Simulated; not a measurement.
# LaMg3 (BiF3 type): other levels of theory at one geometry

One table from this session's results is given with a row withheld; the runs are named, their logs left out.

Method: DFT at several levels, plane waves, PAW.

1 further run of the same task is left out (it didn't finish).

### The system as given

Symmetry: Fm-3m, No. 225, cubic system. The conventional cell has a = 7.508 Å, b = 7.508 Å, c = 7.508 Å, α = 90.00°, β = 90.00°, γ = 90.00°. La (site symmetry m-3m) is surrounded by 8 Mg at 3.25 Å. Mg (site symmetry m-3m) is surrounded by 8 Mg at 3.25 Å. Around Mg (site symmetry -43m) lie 4 La at 3.25 Å and 4 Mg at 3.25 Å.

As a file:

```
CELL_PARAMETERS angstrom
0.00000 3.75393 3.75393
3.75393 0.00000 3.75393
3.75393 3.75393 0.00000
ATOMIC_POSITIONS crystal
La 0.00000 0.00000 0.00000
Mg 0.50000 0.50000 0.50000
Mg 0.25000 0.25000 0.25000
Mg 0.75000 0.75000 0.75000
```

This cell comes from an earlier session at PBE: 26.450 Å³/atom at 0.02 GPa, on a 8×8×8 mesh, metallic.

Levels to run: PBE+SOC; r²SCAN; PBEsol; LDA; HSE06. Hardware: 2 threads of Intel Xeon Platinum 8259CL at 2.50GHz (Skylake/Cascade Lake), shared host.

The first run:

The input, input.yaml:

```yaml
crystal:
  lattice:
    - [0.0, 3.7539269637, 3.7539269637]
    - [3.7539269637, 0.0, 3.7539269637]
    - [3.7539269637, 3.7539269637, 0.0]
  atoms:
    - { symbol: La, position: [0.0, 0.0, 0.0] }
    - { symbol: Mg, position: [0.5, 0.5, 0.5] }
    - { symbol: Mg, position: [0.25, 0.25, 0.25] }
    - { symbol: Mg, position: [0.75, 0.75, 0.75] }
basis:
  ecutwfc: 420
  ecutrho_ratio: 4
kpoints:
  mp_grid: { grid: [8, 8, 8] }
hamiltonian:
  xc: pbe
scf:
  occupations: { method: gaussian, width: 0.05 }
output:
  forces: true
  stress: true
  eigenvalues: true
  populations: true
  hubbard: { sites: [{ species: La, l: f }] }
  dos: { projected: true, de: 0.02 }
  write_density: true
  write_potential: true
  elf: true
  volumetric_format: npy
magnetization:
  noncollinear: true
  spin_orbit: true
```

Started as:

```bash
> dft run input.yaml --threads 2 --pin off --max-ram 2662MiB --backend cpu --events-out ev --progress --plain --runs-dir out
```

Steps of the session up to this table: PBE+SOC; r²SCAN; PBEsol; LDA; HSE06.

One table of the session follows, with a row left open; its other results are not shown here.

| level | pressure (GPa) |
| --- | --- |
| PBE | 0.0 |
| LDA | ? |
| PBEsol | -1.2 |
| PBE+SOC | 0.0 |
| r²SCAN | -0.1 |
| HSE06 | -0.1 |

Estimate the missing values for LDA.

As computed: pressure (GPa): -2.6. In the column «pressure (GPa)» it is the lowest.

The pressure runs from -2.6 GPa (LDA) to 0.0 GPa (PBE); a negative pressure means that level wants a smaller cell, a positive one a larger cell. Total energies of different levels have different zeros and can't be compared.

Limits of these values: Warnings in the runs' records: filled band counts differ across k points, stress scf threshold loose, stress exchange threshold loose.

Wall-clock times with 4 atoms in the input: PBEsol single point, 3.7 s; LDA single point, 4.4 s; r2SCAN single point, 7.5 s; PBE single point with spin-orbit coupling, 22 s; PBE single point, 37 s; HSE06 single point, 2.2 min. They ran on 2 threads of Intel Xeon Platinum 8259CL (Skylake/Cascade Lake). The times give a sense of scale, and aren't a controlled comparison. The machines were shared, so the times are rough. The program was a development build.
